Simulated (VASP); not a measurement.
Crystal: BF.

```
CELL_PARAMETERS angstrom
2.91153 0.00000 0.00000
0.00000 2.91153 0.00000
0.00000 0.00000 5.16538
ATOMIC_POSITIONS crystal
B 0.00000 0.50000 0.00000
B 0.50000 0.00000 0.50000
F 0.50000 0.50000 0.75000
F 0.50000 0.50000 0.25000
```

The cell was built by a generator and needn't be a form met in nature.

| Quantity | Value |
| --- | --- |
| Program | VASP 6.6.1 |
| Task | relaxation of cell and atoms |
| Functional | PBE |
| Potentials or basis | VASP PAW PBE potentials, release 64 (B, F) |
| Cutoff | 600 eV |
| k mesh | 9 × 9 × 5 |
| Occupations | gaussian, width 0.05 eV |
| Spin | no spin polarisation |

At the start: pressure -1.8 GPa; volume 10.95 Å³/atom.

**Question.** Where does the relaxation end?

**Answer.** Over 12 steps the energy falls by 432.2 meV/atom and the volume is 7.99 Å³/atom (-27.0 %); space group P4_2/mmc (No. 131, to 0.05 Å).

Step by step:
```
step  energy change (eV)  largest force (eV/Å)  pressure (GPa)  volume (Å³)
   1              0.0000                0.0000           -1.83        43.79
   2             -0.3144                0.0000           -4.58        42.92
   3             -1.1735                0.0000          -11.23        39.50
   4             -0.1625                0.0000            5.63        30.02
   5             -1.4380                0.0000          -13.41        37.63
   6             -1.5038                0.0000          -14.07        36.62
   7             -1.6489                0.0000           -6.39        33.02
   8             -1.6489                0.0000           -6.45        33.04
   9             -1.7238                0.0000           -1.45        32.20
  10             -1.7288                0.0000            0.15        31.95
  11             -1.7288                0.0000            0.38        31.92
  12             -1.7289                0.0000            0.11        31.98
```

Final structure:
```cif
data_structure
_symmetry_space_group_name_H-M 'P 1'
_symmetry_Int_Tables_number 1
_cell_length_a 2.2579
_cell_length_b 2.2579
_cell_length_c 6.2722
_cell_angle_alpha 90.000
_cell_angle_beta 90.000
_cell_angle_gamma 90.000
_cell_volume 31.98
loop_
_atom_site_label
_atom_site_type_symbol
_atom_site_fract_x
_atom_site_fract_y
_atom_site_fract_z
_atom_site_occupancy
B1 B 0.00000 0.50000 0.00000 1
B2 B 0.50000 0.00000 0.50000 1
F1 F 0.50000 0.50000 0.75000 1
F2 F 0.50000 0.50000 0.25000 1
```

Caveat: the volume moved by over 15 % at a fixed basis, so the end points are rough.

The PBE cell relaxation behind this (4 atoms in its input) took 94 s of wall time on one MPI rank of Intel Xeon 6975P-C (Granite Rapids). Launch command: `mpirun -np 1 vasp_std > vasp.out`. The host was shared with other jobs.
